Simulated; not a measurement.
Level of theory: DFT PBE, scalar-relativistic, plane waves, PAW. Settings: cutoff 420 eV, Γ-centred meshes spaced at most about 0.3 Å⁻¹, and about 0.25 Å⁻¹ or finer for metals (2π included), Gaussian smearing. No spin polarisation.

These are static total energies at zero pressure.

Two relaxed structures of InGe₃O₃:

A.

```
CELL_PARAMETERS angstrom
2.93791 -4.01101 0.00000
2.93791 4.01101 0.00000
-2.41259 0.00000 5.56748
ATOMIC_POSITIONS crystal
In 0.97931 0.97931 0.06992
Ge 0.50438 0.50438 0.12952
Ge 0.77425 0.18562 0.58193
Ge 0.18562 0.77425 0.58193
O 0.80590 0.43037 0.36031
O 0.43037 0.80590 0.36031
O 0.06642 0.06642 0.48821
```

B.

```
CELL_PARAMETERS angstrom
3.88972 2.24573 2.17330
-3.88972 2.24573 2.17330
0.00000 -4.49147 2.17330
ATOMIC_POSITIONS crystal
In 0.44936 0.44936 0.44936
Ge 0.21103 0.83888 0.83888
Ge 0.83888 0.83888 0.21103
Ge 0.83888 0.21103 0.83888
O 0.11367 0.52351 0.11367
O 0.52351 0.11367 0.11367
O 0.11367 0.11367 0.52351
```

Task: Which is lower in energy, and by how much?

Result: A is lower, by 111 meV/atom. A has space group Cm (No. 8), 18.7 Å³/atom and no gap on its mesh; B has space group R3m (No. 160), 16.3 Å³/atom and no gap. Counting O atoms around Ge and In (those within 1.25 times the shortest such distance or 1.15 times the sum of covalent radii, 1.27 where that leaves under three; a plus sign parts nearer from farther groups; a slash parts the counts of unlike sites), A has In 1, Ge 2/3 and B has In 3, Ge 1+2. Both come from invented guesses.

No dispersion correction is applied, so the spacing and binding between layers, chains or molecules are poorly described (Cm), and this can change margins and order among such cells. In Cm, R3m an odd number of electrons in the primitive cell allows no gap without spin; a larger cell or a magnetic state could open one. Cells relaxed within their symmetry can be saddle points.
